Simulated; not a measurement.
All numbers below come from DFT PBE, scalar-relativistic, plane waves, PAW. Settings: cutoff 420 eV, Γ-centred meshes spaced at most about 0.3 Å⁻¹ (2π included), Gaussian smearing. No spin polarisation.

These are static total energies at zero pressure.

Two forms of MgCd₂S₃ were relaxed alike.

A.

```
Mg Cd S
1.0
    -2.07059    6.20124    2.91897
     2.07059   -6.20124    2.91897
     2.07059    6.20124   -2.91897
Mg Cd S
1 2 3
Direct
  0.99803 0.99803 0.00000
  0.66600 0.00078 0.66523
  0.33555 0.00078 0.33477
  0.76562 0.26561 0.50000
  0.08030 0.24240 0.83790
  0.40450 0.24240 0.16210
```

B.

```
Mg Cd S
1.0
     3.82659    0.00000    0.00000
    -1.91330    3.31393    0.00000
     0.00000    0.00000    9.38135
Mg Cd S
1 2 3
Direct
  0.00000 0.00000 0.00000
  0.66667 0.33333 0.67120
  0.33333 0.66667 0.32880
  0.33333 0.66667 0.84413
  0.66667 0.33333 0.15587
  0.00000 0.00000 0.50000
```

Question: Which would you expect to be lower, and how large is the difference?

Answer: A is lower, by 98 meV/atom. A has Mg and Cd ordered on zinc blende sites, space group Imm2 (No. 44), 25.0 Å³/atom and a gap of 1.69 eV on its mesh; B has Mg and Cd ordered on rock salt sites, space group P-3m1 (No. 164), 19.8 Å³/atom and a gap of 0.92 eV. Counting S atoms around Cd and Mg (those within 1.25 times the shortest such distance or 1.15 times the sum of covalent radii, 1.27 where that leaves under three), A has Mg 4, Cd 4 and B has Mg 6, Cd 6. The lower one is the more open, so pressure narrows the difference. Both come from invented guesses.

Kohn–Sham gaps at this level usually fall short of measured ones. Cells relaxed within their symmetry can be saddle points.
